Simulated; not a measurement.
The numbers come from plane-wave PAW DFT: LDA, no spin polarisation, 420 eV, 7×7×6 Γ-centred k points, gaussian occupations (width 0.2653 eV). Nothing was relaxed.

Computed maps in the lattice plane spanned by a (left to right, 5.13 Å, 16 points from zero) and b (bottom to top, 5.13 Å, 16 points from zero), 90° apart, at height 0.000 along c. The fields are smooth PAW ones with compensation charges, not the true ones near nuclei.

Valence density. Digits on a logarithmic scale: 0 up to 0.03 e/Å³, each further digit a factor of 1.6, 9 from 1.3 e/Å³ up:
```
4699985310023543
5799996410039994
5799997421159995
4699986421139993
3567764321123532
1345543211111100
0123322111111100
1122222111122211
2233332211234443
4455543222346765
6799864322468998
8999985323579999
8999995323579999
7999995322469999
6899974211356776
5678864210134554
```

ELF. Ten even steps from '0' (0.01) to '9' (1.00):
```
1577775200000000
3775687300007950
3884587300019990
3787886200007970
2577763100000100
0133321000000000
0000000000000000
0000000000000000
0000000000012332
2000010000136775
2123311000268887
3367630000378567
2489730000377457
2478620000378877
1344310000157875
1122322000023331
```

Problem. The cell is LiMnO2. Which atoms lie within 0.2 Å of this plane, and where (fractions of a and b)?

Solution. Mn at (0.18, 0.18), Li at (0.81, 0.81), O at (0.21, 0.83), O at (0.83, 0.21). The whole cell:
```xyz
16
Lattice="5.1348 0.0000 0.0000 0.0000 5.1348 0.0000 0.0000 0.0000 6.2521" Properties=species:S:1:pos:R:3 pbc="T T T"
Mn    0.9037    0.9037    0.0000
Mn    1.6637    3.4711    1.5630
Mn    4.2311    4.2311    3.1261
Mn    3.4711    1.6637    4.6891
Li    4.1643    4.1643    0.0000
Li    3.5379    1.5969    1.5630
Li    0.9705    0.9705    3.1261
Li    1.5969    3.5379    4.6891
O     1.0834    4.2876    0.1375
O     3.4146    3.6508    1.7006
O     4.0514    0.8472    3.2636
O     1.7202    1.4840    4.8266
O     3.6508    3.4146    4.5516
O     0.8472    4.0514    2.9885
O     1.4840    1.7202    1.4255
O     4.2876    1.0834    6.1146
```

Origin: a known structure type with other elements, at an estimated volume, so it need not be a known compound. Caveats: no spin polarisation, so a magnetic state may lie lower; wide smearing.

Run time: the run behind this (16 atoms in its input) took 3.5 min of wall time on one thread (processor not recorded). The program was a development build.
